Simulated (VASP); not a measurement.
# Which native defect does ZrSi2 form most easily?, part 3 of 7

Wanted: a map of the native defects of ZrSi2, all in one supercell and at one level. The start is a cell from a database of measured crystal structures.

VASP 6.6.1, plane waves and PAW; the level of theory is named at each step.

So far. Step 2 (Relaxing the host crystal): The run ended after 7 ionic steps, 0.026 eV below its first step, once forces and stress met EDIFFG = -0.02. Step 3 (The supercell without the defect): The host is treated as a metal, as its relaxation found a gap under 0.3 eV or none, and only the neutral defect is run.

The database entry behind the starting cell differs from later determinations by our own check (a about 0.3 % long), so it need not match the best structure at ambient conditions.

### 4. Reference Si

This step: PBEsol; plane waves and PAW (Si) (VASP 6.6.1).

System of this step: Si. It takes space group Fd-3m (No. 227, cubic). The conventional cell has a = 5.430 Å, b = 5.430 Å, c = 5.430 Å, α = 90.00°, β = 90.00°, γ = 90.00°. Nearest to Si lie 4 Si at 2.35 Å.

The reference for Si is its crystal, relaxed at the cutoff of the large cell.

The input, INCAR:

```
SYSTEM = Si
PREC = Normal
ENCUT = 300
EDIFF = 1E-05
NELM = 120
ISMEAR = 0
SIGMA = 0.1
LREAL = Auto
ALGO = Fast
GGA = PS
NBANDS = 10
LORBIT = 11
LWAVE = .FALSE.
LCHARG = .FALSE.
KPAR = 8
IBRION = 2
NSW = 25
ISIF = 3
EDIFFG = -0.02
POTIM = 0.4
```

The input, POSCAR:

```
Si
1.0
    0.0000000000      2.7150000000      2.7150000000
    2.7150000000      0.0000000000      2.7150000000
    2.7150000000      2.7150000000      0.0000000000
Si
2
Direct
    0.0000000000      0.0000000000      0.0000000000
    0.2500000000      0.2500000000      0.2500000000
```

The input, KPOINTS:

```
Automatic mesh
0
Gamma
9 9 9
0 0 0
```

PAW data sets: Si (PBE family, release 64).

Launch:

```console
> mpirun -np 8 vasp_std
```

The program printed:

```text
[banner, memory and clock lines left out]
running    8 mpi-ranks, on    1 nodes
 distrk:  each k-point on    1 cores,    8 groups
 distr:  one band on    1 cores,    1 groups

 POSCAR found type information on POSCAR Si
 POSCAR found :  1 types and       2 ions
 [... a notice as in an earlier step ...]

|                                                                             |
|               ----> ADVICE to this user running VASP <----                  |
|                                                                             |
|     You have a (more or less) 'small supercell' and for smaller cells       |
|     it is recommended to use the reciprocal-space projection scheme!        |
|     The real-space optimization is not efficient for small cells and it     |
|     is also less accurate ...                                               |
|     Therefore, set LREAL=.FALSE. in the INCAR file.                         |
|                                                                             |

 [... a notice as in an earlier step ...]

 LDA part: xc-table for (Slater+PW92), standard interpolation
 POSCAR, INCAR and KPOINTS ok, starting setup
 FFT: planning ... GRIDC
 FFT: planning ... GRID_SOFT
 FFT: planning ... GRID
 WAVECAR not read
 entering main loop
       N       E                     dE             d eps       ncg     rms          rms(c)
DAV:   1     0.534401980740E+00    0.53440E+00   -0.24565E+03   700   0.402E+02
DAV:   2    -0.114087576510E+02   -0.11943E+02   -0.11438E+02  1014   0.685E+01
DAV:   3    -0.117110074454E+02   -0.30225E+00   -0.30149E+00   882   0.951E+00
DAV:   4    -0.117129392583E+02   -0.19318E-02   -0.19316E-02   880   0.913E-01
DAV:   5    -0.117129508696E+02   -0.11611E-04   -0.11611E-04   868   0.619E-02    0.506E+00
RMM:   6    -0.115588398628E+02    0.15411E+00   -0.47898E-02   700   0.111E+00    0.304E+00
RMM:   7    -0.114885838076E+02    0.70256E-01   -0.98512E-02   704   0.169E+00    0.202E-01
RMM:   8    -0.114893187723E+02   -0.73496E-03   -0.56427E-03   700   0.513E-01    0.825E-02
RMM:   9    -0.114894276220E+02   -0.10885E-03   -0.91848E-04   700   0.202E-01    0.844E-02
RMM:  10    -0.114894608995E+02   -0.33277E-04   -0.18375E-04   700   0.970E-02    0.174E-02
RMM:  11    -0.114894630764E+02   -0.21769E-05   -0.42016E-05   627   0.469E-02
   1 F= -.11489463E+02 E0= -.11489462E+02  d E =-.114895E+02
 curvature:   0.00 expect dE= 0.000E+00 dE for cont linesearch  0.000E+00
 trial: gam= 0.00000 g(F)=  0.330E-45 g(S)=  0.540E-04 ort = 0.000E+00 (trialstep = 0.100E+01)
 search vector abs. value=  0.540E-04
 reached required accuracy - stopping structural energy minimisation
```

The job ended after 0.8 s (8 MPI ranks of AMD EPYC 9R45, shared host; peak memory 0.64 GiB).

Parts of OUTCAR (step 4):

```text
  LATTYP: Found a face centered cubic cell.
 ALAT       =     5.4300000000

 Subroutine GETGRP returns: Found 48 space group operations
 (whereof 24 operations were pure point group operations)

The static configuration has the point symmetry T_d .
 The point group associated with its full space group is O_h .

 Found     35 irreducible k-points:

   k-points           NKPTS =     35   k-points in BZ     NKDIM =     35   number of bands    NBANDS=     10

   dimension x,y,z NGX =    16 NGY =   16 NGZ =   16
   dimension x,y,z NGXF=    32 NGYF=   32 NGZF=   32

   ENCUT  =  300.0 eV  22.05 Ry    4.70 a.u.   5.42  5.42  5.42*2*pi/ulx,y,z

   NELECT =       8.0000    total number of electrons

 E-fermi :   6.0239

 k-point     1 :       0.0000    0.0000    0.0000
  band No.  band energies     occupation
      1      -6.1988      2.00000
      2       5.7981      1.99860
      3       5.7981      1.99859
      4       5.7981      1.99859
      5       8.3173      0.00000
      6       8.3173      0.00000
      7       8.3173      0.00000
      8       9.1245      0.00000
      9      13.5132      0.00000
    ...

 k-point     2 :       0.1111    0.0000    0.0000
  band No.  band energies     occupation
      1      -6.0367      2.00000
      2       4.4387      2.00000
      3       5.5554      2.00000
      4       5.5554      2.00000
      5       8.2893      0.00000
      6       8.6694      0.00000
      7       8.6694      0.00000
      8      10.2328      0.00000
      9      13.0676      0.00000
    ...

  Total        0.0305496      0.0305496      0.0305496     -0.0000000      0.0000000     -0.0000000
  in kB        1.2228606      1.2228606      1.2228606     -0.0000000      0.0000000     -0.0000000
  external PRESSURE =       1.2228606 kB  Pullay stress =       0.0000000 kB

  energy-cutoff  :      300.00
  volume of cell :       40.03
      direct lattice vectors                 reciprocal lattice vectors
     0.000000000  2.715000000  2.715000000    -0.184162063  0.184162063  0.184162063
     2.715000000  0.000000000  2.715000000     0.184162063 -0.184162063  0.184162063
     2.715000000  2.715000000  0.000000000     0.184162063  0.184162063 -0.184162063

 POSITION                                       TOTAL-FORCE (eV/Angst)
 -----------------------------------------------------------------------------------
      0.00000      0.00000      0.00000        -0.000000     -0.000000     -0.000000
      1.35750      1.35750      1.35750         0.000000      0.000000      0.000000
 -----------------------------------------------------------------------------------
    total drift:                                0.000000      0.000000      0.000000

  FREE ENERGIE OF THE ION-ELECTRON SYSTEM (eV)
  ---------------------------------------------------
  free  energy   TOTEN  =       -11.4894630764 eV

  energy  without entropy=      -11.4894601698  energy(sigma->0) =      -11.48946162

 total charge
# of ion       s       p       d       tot
------------------------------------------
    1        0.753   0.942   0.000   1.695
    2        0.753   0.942   0.000   1.695
--------------------------------------------------
tot          1.506   1.884   0.000   3.390

[... 1 part as in an earlier step ...]

[... 7 further parts left out ...]
```

The gap is read on the k-mesh alone, so it is an upper bound where the band edges lie off the mesh. The run keeps the 48 symmetry operations of its start, so it cannot find a distortion of lower symmetry.

Little changed from the start: no atom moved by 0.005 Å and no cell edge by 0.1 %.

This step gave:

```
electronic cycles                               : 11
electrons                                       : 8
free energy (TOTEN)                             : -11.49 eV
Fermi energy                                    : 6.024 eV
labelled metallic, from the levels on this mesh : no
gap on the k-mesh                               : 0.4654 eV
least direct gap on the k-mesh                  : 2.519 eV
```

The start already met the threshold, so nothing moved.

Energy at zero smearing: -11.48946 eV.

### 5. Reference Zr

This step: PBEsol; plane waves and PAW (Zr_sv) (VASP 6.6.1).

System of this step: Zr. It takes space group P6_3/mmc (No. 194, hexagonal). Conventional cell: a = 3.230 Å, b = 3.230 Å, c = 5.145 Å, α = 90.00°, β = 90.00°, γ = 120.00°. Nearest to Zr lie 12 Zr at 3.18 to 3.23 Å.

The reference for Zr is its crystal, relaxed at the cutoff of the large cell.

Changes to INCAR since step 4:

```diff
@@ -1,2 +1,2 @@
-SYSTEM = Si
+SYSTEM = Zr
 PREC = Normal
@@ -5,3 +5,3 @@
 NELM = 120
-ISMEAR = 0
+ISMEAR = 1
 SIGMA = 0.1
@@ -10,3 +10,4 @@
 GGA = PS
-NBANDS = 10
+NBANDS = 18
+LASPH = .TRUE.
 LORBIT = 11
```

The input, POSCAR:

```
Zr
1.0
    3.2300000000      0.0000000000      0.0000000000
   -1.6150000000      2.7972620542      0.0000000000
    0.0000000000      0.0000000000      5.1453900000
Zr
2
Direct
    0.0000000000      0.0000000000      0.0000000000
    0.3333333333      0.6666666667      0.5000000000
```

The input, KPOINTS:

```
Automatic mesh
0
Gamma
9 9 5
0 0 0
```

PAW data sets: Zr_sv (PBE family, release 64).

Launch:

```console
> mpirun -np 8 vasp_std
```

The program printed:

```text
[banner, memory and clock lines left out]
running    8 mpi-ranks, on    1 nodes
 distrk:  each k-point on    1 cores,    8 groups
 distr:  one band on    1 cores,    1 groups

 POSCAR found type information on POSCAR Zr
 POSCAR found :  1 types and       2 ions
 [... a notice as in an earlier step ...]

 [... a notice as in an earlier step ...]

 [... a notice as in an earlier step ...]

 LDA part: xc-table for (Slater+PW92), standard interpolation
 POSCAR, INCAR and KPOINTS ok, starting setup
 FFT: planning ... GRIDC
 FFT: planning ... GRID_SOFT
 FFT: planning ... GRID
 WAVECAR not read
 entering main loop
       N       E                     dE             d eps       ncg     rms          rms(c)
DAV:   1     0.148383710588E+03    0.14838E+03   -0.10191E+04  1296   0.904E+02
DAV:   2    -0.941560808402E+01   -0.15780E+03   -0.15542E+03  1610   0.298E+02
DAV:   3    -0.188217797447E+02   -0.94062E+01   -0.93584E+01  2234   0.519E+01
DAV:   4    -0.189914316559E+02   -0.16965E+00   -0.16949E+00  1594   0.695E+00
DAV:   5    -0.189954957415E+02   -0.40641E-02   -0.40626E-02  1804   0.757E-01    0.150E+01
RMM:   6    -0.182833869918E+02    0.71211E+00   -0.91789E-01  1323   0.679E+00    0.614E+00
RMM:   7    -0.181208768979E+02    0.16251E+00   -0.90746E-01  1347   0.551E+00    0.115E+00
RMM:   8    -0.181309423357E+02   -0.10065E-01   -0.11210E-01  1507   0.236E+00    0.702E-01
RMM:   9    -0.181340269624E+02   -0.30846E-02   -0.40526E-02  1623   0.114E+00    0.382E-01
RMM:  10    -0.181330608617E+02    0.96610E-03   -0.10167E-02  1416   0.838E-01    0.131E-01
RMM:  11    -0.181332297575E+02   -0.16890E-03   -0.30017E-03  1679   0.297E-01    0.308E-02
RMM:  12    -0.181333183890E+02   -0.88631E-04   -0.91549E-04  1737   0.136E-01    0.204E-02
RMM:  13    -0.181333509016E+02   -0.32513E-04   -0.29643E-04  1576   0.844E-02    0.709E-03
RMM:  14    -0.181333666045E+02   -0.15703E-04   -0.14830E-04  1409   0.549E-02    0.162E-03
RMM:  15    -0.181333716808E+02   -0.50763E-05   -0.59986E-05  1154   0.370E-02
   1 F= -.18133372E+02 E0= -.18132844E+02  d E =-.181334E+02
 curvature:   0.00 expect dE= 0.000E+00 dE for cont linesearch  0.000E+00
 trial: gam= 0.00000 g(F)=  0.239E-46 g(S)=  0.644E-01 ort = 0.000E+00 (trialstep = 0.100E+01)
 search vector abs. value=  0.644E-01
 bond charge predicted
       N       E                     dE             d eps       ncg     rms          rms(c)
DAV:   1    -0.189246970351E+02   -0.79133E+00   -0.25177E+01  1530   0.463E+01    0.927E+00
RMM:   2    -0.182004703528E+02    0.72423E+00   -0.16123E+00  1403   0.112E+01    0.237E+00
RMM:   3    -0.181019614129E+02    0.98509E-01   -0.93357E-01  1450   0.649E+00    0.185E+00
RMM:   4    -0.181368000903E+02   -0.34839E-01   -0.19341E-01  1671   0.212E+00    0.210E-01
RMM:   5    -0.181453362083E+02   -0.85361E-02   -0.60702E-02  1696   0.127E+00    0.386E-01
RMM:   6    -0.181490245943E+02   -0.36884E-02   -0.15474E-02  1639   0.775E-01    0.178E-01
RMM:   7    -0.181493535315E+02   -0.32894E-03   -0.79775E-03  1715   0.513E-01    0.769E-02
RMM:   8    -0.181496425435E+02   -0.28901E-03   -0.26558E-03  1817   0.223E-01    0.801E-02
RMM:   9    -0.181497315133E+02   -0.88970E-04   -0.81357E-04  1753   0.132E-01    0.847E-02
RMM:  10    -0.181497461999E+02   -0.14687E-04   -0.43111E-04  1575   0.152E-01    0.204E-02
RMM:  11    -0.181497740379E+02   -0.27838E-04   -0.24357E-04  1480   0.770E-02    0.107E-02
RMM:  12    -0.181497865727E+02   -0.12535E-04   -0.95283E-05  1275   0.477E-02    0.299E-03
RMM:  13    -0.181497937486E+02   -0.71759E-05   -0.59719E-05  1020   0.367E-02
   2 F= -.18149794E+02 E0= -.18149420E+02  d E =-.164221E-01
[...]
3 F= -.18155356E+02 E0= -.18154760E+02  d E =-.219843E-01
[...]
4 F= -.18155348E+02 E0= -.18154757E+02  d E =-.219762E-01
[...]
5 F= -.18155321E+02 E0= -.18154736E+02  d E =-.219489E-01
[...]
6 F= -.18155970E+02 E0= -.18155456E+02  d E =-.649355E-03
[...]
7 F= -.18156193E+02 E0= -.18155794E+02  d E =-.872198E-03
[...]
8 F= -.18156210E+02 E0= -.18155806E+02  d E =-.172371E-04
 trial-energy change:   -0.000017  1 .order    0.000031   -0.000153    0.000215
 step:   0.6915(harm=  0.4773)  dis= 0.00000  next Energy=   -18.156250 (dE=-0.568E-04)
 bond charge predicted
       N       E                     dE             d eps       ncg     rms          rms(c)
DAV:   1    -0.181566285651E+02   -0.42002E-03   -0.10588E-02  1642   0.937E-01    0.190E-01
RMM:   2    -0.181562737339E+02    0.35483E-03   -0.79303E-04  1390   0.251E-01    0.569E-02
RMM:   3    -0.181562127581E+02    0.60976E-04   -0.47725E-04  1429   0.153E-01    0.432E-02
RMM:   4    -0.181562345084E+02   -0.21750E-04   -0.11720E-04  1224   0.533E-02    0.125E-02
RMM:   5    -0.181562379865E+02   -0.34780E-05   -0.40312E-05  1046   0.374E-02
   9 F= -.18156238E+02 E0= -.18155835E+02  d E =-.452515E-04
 curvature:  -0.22 expect dE=-0.870E-06 dE for cont linesearch -0.285E-08
 trial: gam= 0.01284 g(F)=  0.210E-48 g(S)=  0.398E-05 ort =-0.133E-05 (trialstep = 0.105E+01)
 search vector abs. value=  0.397E-05
 reached required accuracy - stopping structural energy minimisation
```

Wall time 7 s (8 MPI ranks); peak memory 0.78 GiB.

OUTCAR, selected parts (step 5):

```text
   k-points           NKPTS =     36   k-points in BZ     NKDIM =     36   number of bands    NBANDS=     18

   ENCUT  =  300.0 eV  22.05 Ry    4.70 a.u.   4.56  4.56  7.27*2*pi/ulx,y,z

   NELECT =      24.0000    total number of electrons

 E-fermi :   9.3574

 k-point     1 :       0.0000    0.0000    0.0000
  band No.  band energies     occupation
    ...
      6     -16.7972      2.00000
      7     -16.7757      2.00000
      8     -16.7757      2.00000
      9       3.6412      2.00000
     10       6.1965      2.00000
     11      10.2304     -0.00000
     12      10.2304     -0.00000
     13      10.2366     -0.00000
     14      10.5771     -0.00000
     15      10.9312     -0.00000
    ...

  Total        0.0063077      0.0063077     -0.0112604      0.0000000     -0.0000000      0.0000000
  in kB        0.2263494      0.2263494     -0.4040743      0.0000000     -0.0000000      0.0000000
  external PRESSURE =       0.0162081 kB  Pullay stress =       0.0000000 kB

 POSITION                                       TOTAL-FORCE (eV/Angst)
 -----------------------------------------------------------------------------------
     -0.00000     -0.00000      0.00000         0.000000      0.000000     -0.000000
     -0.00000      1.83090      2.56325        -0.000000     -0.000000      0.000000
 -----------------------------------------------------------------------------------
    total drift:                                0.000000     -0.000000     -0.000000

  FREE ENERGIE OF THE ION-ELECTRON SYSTEM (eV)
  ---------------------------------------------------
  free  energy   TOTEN  =       -18.1562379865 eV

  energy  without entropy=      -18.1550280910  energy(sigma->0) =      -18.15583469

[... 1 part as in an earlier step ...]

[... 15 further parts left out ...]
```

The run keeps the 24 symmetry operations of its start, so it cannot find a distortion of lower symmetry.

The steps of the relaxation:

| step | energy less that of the first step (eV) | largest force (eV/Å) | pressure (GPa) | volume (Å³) |
| --- | --- | --- | --- | --- |
| 1 | 0.0000 | 0.0000 | -3.60 | 46.49 |
| 2 | -0.0164 | 0.0000 | 2.06 | 43.73 |
| 3 | -0.0220 | 0.0000 | -0.02 | 44.63 |
| 4 | -0.0220 | 0.0000 | 0.03 | 44.59 |
| 5 | -0.0219 | 0.0000 | 0.12 | 44.55 |
| 6 | -0.0226 | 0.0000 | 0.20 | 44.56 |
| 7 | -0.0228 | 0.0000 | 0.17 | 44.56 |
| 8 | -0.0228 | 0.0000 | -0.24 | 44.70 |
| 9 | -0.0229 | 0.0000 | 0.00 | 44.65 |

```csv
"conventional cell, symmetrised",before,after,change
a (Å),3.230,3.171,-1.8 %
b (Å),3.230,3.171,-1.8 %
c (Å),5.145,5.127,-0.4 %
volume (Å³/atom),23.24,22.32,-4.0 %
```

Final coordinates:

```
Zr
1.0
     3.17121    0.00000    0.00000
    -1.58561    2.74635    0.00000
     0.00000    0.00000    5.12651
Zr
2
Direct
  0.00000 0.00000 0.00000
  0.33333 0.66667 0.50000
```

This step gave:

| Item | Value |
| --- | --- |
| electronic cycles | 69 |
| electrons | 24 |
| free energy (TOTEN) | -18.16 eV |
| energy at zero smearing | -18.16 eV |
| Fermi energy | 9.357 eV |
| labelled metallic, from the levels on this mesh | yes |

The run ended after 9 ionic steps, 0.023 eV below its first step, once forces and stress met EDIFFG = -0.02.

Energy at zero smearing: -18.15583 eV.

(Continued in part 4 of 7.)

[Lines on the potential files, build, host, timing and source positions are cut from VASP's logs without a mark.]

[Logs are printed without paths, hosts, clocks, repeated set-up lines and the standing remarks that a program may print on its own settings, such as how far it seeks lower states.]

[Hosts, paths, dates, database ids (printed as entryN), source tags and the programs' standing remarks are cut or masked in the printed files.]

[In band tables of VASP the shares of atoms and orbitals are scaled to a sum of 1 inside the atoms' spheres.]

[Runs that stopped without an error message from VASP are left out.]
